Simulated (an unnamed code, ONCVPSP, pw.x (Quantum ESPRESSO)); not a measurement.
## pw.x on fcc Si: one setting changed

Potential: optimised norm-conserving Vanderbilt (ONCV), ONCVPSP 4.0.1.1 (patched build), PBEsol; core [Ne], reference 3s2 3p2; waves: 3s: rc 1.65 bohr, ncon 4, nbas 7, qcut 4.1 1/bohr, 2 projectors, debl 1.9 Ha; 3p: rc 1.85 bohr, ncon 4, nbas 7, qcut 4.8 1/bohr, 1 projector; d scattering state at 0.02 Ha: rc 1.65 bohr, ncon 4, nbas 9, qcut 6.1 1/bohr, local; local part: the d channel; core correction: none.

The reference run (k-mesh 15³, cutoffs 40/160 Ry, Fermi–Dirac 0.01 Ry, mixing_beta 0.4, conv_thr 1e-9, no spin) gives 0.24 GPa at 14.001 Å³/atom, where all-electron LAPW gives 0.43 GPa. This run, with its own iteration cap, changes electron_maxstep to 2, a wrong or extreme entry chosen on purpose.

```
&control
  calculation='scf', prefix='x', pseudo_dir='./', outdir='./tmp', tstress=.true., disk_io='none'
/
&system
  ibrav=0, nat=1, ntyp=1, ecutwfc=40, ecutrho=160, nbnd=9,
  occupations='smearing', smearing='fd', degauss=0.01
/
&electrons
  conv_thr=1e-09, mixing_beta=0.4, electron_maxstep=2
/
ATOMIC_SPECIES
Si 1.0 Si.UPF
CELL_PARAMETERS angstrom
  0.00000000 1.91297673 1.91297673
  1.91297673 0.00000000 1.91297673
  1.91297673 1.91297673 0.00000000
ATOMIC_POSITIONS crystal
Si 0.0000 0.0000 0.0000
K_POINTS automatic
15 15 15 0 0 0
```

```bash
pw.x < Si.scf.in > Si.scf.out
```

How does the run end?

It does not reach self-consistency within its iteration cap.

```
Message from routine setup:
     using ibrav=0 with symmetry is DISCOURAGED, use correct ibrav instead
     lattice parameter (alat)  =       5.1124  a.u.
     unit-cell volume          =      94.4834 (a.u.)^3
     number of electrons       =         4.00
     number of Kohn-Sham states=            9
     kinetic-energy cutoff     =      40.0000  Ry
     charge density cutoff     =     160.0000  Ry
     scf convergence threshold =      1.0E-09
     Exchange-correlation= PBESOL
     number of k points=   120  Fermi-Dirac smearing, width (Ry)=  0.0100
     iteration #  1     ecut=    40.00 Ry     beta= 0.40
     total energy              =      -7.86204724 Ry
     estimated scf accuracy    <       0.00412310 Ry
     iteration #  2     ecut=    40.00 Ry     beta= 0.40
     total energy              =      -7.86172200 Ry
     estimated scf accuracy    <       0.00127295 Ry
     convergence NOT achieved after   2 iterations: stopping
     Message from routine punch:
     Nothing written, as per user request (disk_io='none')
```

The run took about 5.1 s on one core of a shared host (Neoverse-N1, 64 threads, 124 GiB, load 66).

The version of Quantum ESPRESSO was 7.5.
